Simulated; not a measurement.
## Ta: the change of pressure and energy above lowest point with volume per atom

Results calculated with a development build, not measured. Equation of state of a cubic crystal from periodic Kohn-Sham density functional theory without spin; pressure of the converged LAPW basis.

Cell of the first row (space group Im-3m, No. 229):
```
cell vectors (Å)
  -1.6143     1.6143     1.6143
   1.6143    -1.6143     1.6143
   1.6143     1.6143    -1.6143
atoms (fractions of the cell vectors)
Ta  0.00000  0.00000  0.00000
```

Settings of every row: formula Ta; structure type bcc; functional r2SCAN; spin treatment none; k mesh 14x14x14; occupation method fermi-dirac; occupation width 0.1 eV; datasets all-electron LAPW; dirac shells Ta 4p, Ta 4d; dirac inner shells yes; nucleus point.

Limits: modest k-mesh, values are not fully converged in k; no spin-orbit coupling, which can matter with elements this heavy.

```csv
row,volume per atom (Å³),pressure (GPa),energy above lowest point (meV/atom)
1,16.828,16.1,56.85
2,17.377,8.113,15.72
3,17.926,1.253,0
4,18.474,?,?
5,19.023,-9.666,30.7
```

Question: what pressure and energy above lowest point should row 4 give?

Worked fit of pressure. Take u = (V_r/V)^(2/3) − 1 with V_r = 17.651 Å³ an atom, which is twice the finite (Eulerian) strain; such expansions in the strain, on which the Birch-Murnaghan equation of state is built, carry the rest volume and the bulk modulus. The shown rows have u = 0.03234, 0.01048, -0.01025, -0.04868. Least squares give pressure = 4.5596 + 331.026 × u + 797.23 × u² GPa; a straight line predicts inner rows, each left out in turn, worse (root mean square 0.82 against 0.0067 GPa). The rows lie off it by 0.001, -0.003, 0.003, 0.000. The pressure vanishes at u = -0.0143, or V = 18.04 Å³ an atom, and there the bulk modulus at fixed shape and fractions is B = −V dP/dV = (2/3)(1 + u) dP/du = 203 GPa. The withheld row has u = -0.02992, so the fit gives 4.5596 + 331.026 × (-0.02992) + 797.23 × (-0.02992)² = -4.631 GPa.

The calculation gave -4.62 GPa. The fit lies 0.011 GPa (0.043 % of the column's range) below it; its largest miss of a shown row is 0.003 GPa.

Worked fit of energy above lowest point. Take u = (V_r/V)^(2/3) − 1 with V_r = 17.651 Å³ an atom, which is twice the finite (Eulerian) strain; such expansions in the strain, on which the Birch-Murnaghan equation of state is built, carry the rest volume and the bulk modulus. The shown rows have u = 0.03234, 0.01048, -0.01025, -0.04868. Least squares give energy above lowest point = 4.944 + 753.08 × u + 26339.2 × u² meV/atom; a straight line predicts inner rows, each left out in turn, worse (root mean square 27 against 0.019 meV/atom). The rows lie off it by 0.00, -0.01, 0.01, 0.00. Its lowest point lies at u = -0.0143, or V = 18.04 Å³ an atom, and the curvature there gives the bulk modulus at fixed shape and fractions, B = (4/9)(1 + u)² E″(u)/V = 202 GPa. The withheld row has u = -0.02992, so the fit gives 4.944 + 753.08 × (-0.02992) + 26339.2 × (-0.02992)² = 5.99 meV/atom.

The calculation gave 6.02 meV/atom. The fit lies 0.03 meV/atom (0.053 % of the column's range) below it; its largest miss of a shown row is 0.01 meV/atom.
